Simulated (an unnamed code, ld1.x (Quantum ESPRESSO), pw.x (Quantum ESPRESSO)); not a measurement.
# magnesium: does the TM potential hold in the solid?

ld1.x (Quantum ESPRESSO) 7.5 input, shortened:

```
&input
   title='Mg', zed=12., rel=1, dft='PW', iswitch=3,
   config='[Ne] 3s2 3p0 3d-2'
 /
 &inputp
   pseudotype=2, tm=.true., lloc=2,
   nlcc=.false.
 /
3
3S  1  0   2.00   0.00  2.20  2.20  0.0
3P  2  1   0.00   0.00  2.80  2.80  0.0
3D  3  2  -2.00   0.45  3.80  3.80  0.0
 &test
   configts(1)='3s2 3p0'
 /
```

Crystal test: diamond Mg in pw.x 7.5, no spin, 8³ k-points, Fermi–Dirac smearing 0.01 Ry, cutoffs 35/140 Ry. The reference is all-electron LAPW (unnamed code) with the same functional, mesh and smearing; V0 and B0 come from Birch–Murnaghan fits to the pressures at five volumes. Errors are pseudo minus all-electron; Δ is the rms difference of the E(V) curves that follow from these fits, minima aligned, over ±6 % about the mean V0. Mesh and smearing are coarse, so the numbers serve the comparison and aren't converged zero-temperature values; the lattice is a test structure that the element need not adopt.

All-electron: a0 = 6.700 Å (V0 = 37.60 Å³/atom), B0 = 12.5 GPa.

**Question.** How far does the potential miss the all-electron equation of state?

**Answer.** mean pressure error (GPa): -0.04; a0 (Å): 6.692; a0 error (%): -0.12; B0 error (%): -3.3; Δ (meV/atom): 0.4. The largest radius (3.80 bohr) exceeds half the bond length (2.74 bohr), so the spheres overlap, which is one possible source of error among others.

| V (Å³/atom) | P all-electron (GPa) | P pseudo (GPa) |
| --- | --- | --- |
| 35.736 | 0.70 | 0.63 |
| 36.677 | 0.33 | 0.27 |
| 37.617 | -0.01 | -0.05 |
| 38.557 | -0.30 | -0.33 |
| 39.498 | -0.55 | -0.57 |

**Question.** At the middle volume, how do free energy and pressure move when the wave cutoff is lowered (ecutrho kept at four times it)?

**Answer.**

```tsv
cutoff (Ry)	shift of F (meV/atom)	shift of P (GPa)
16	+12.4	-0.09
21	+3.3	-0.07
28	+0.1	+0.00
```

The run at the middle volume (29 k-points, 7 iterations) took about 6.4 s on one core of a shared host (Neoverse-V1, 32 threads, 247 GiB, load 26).
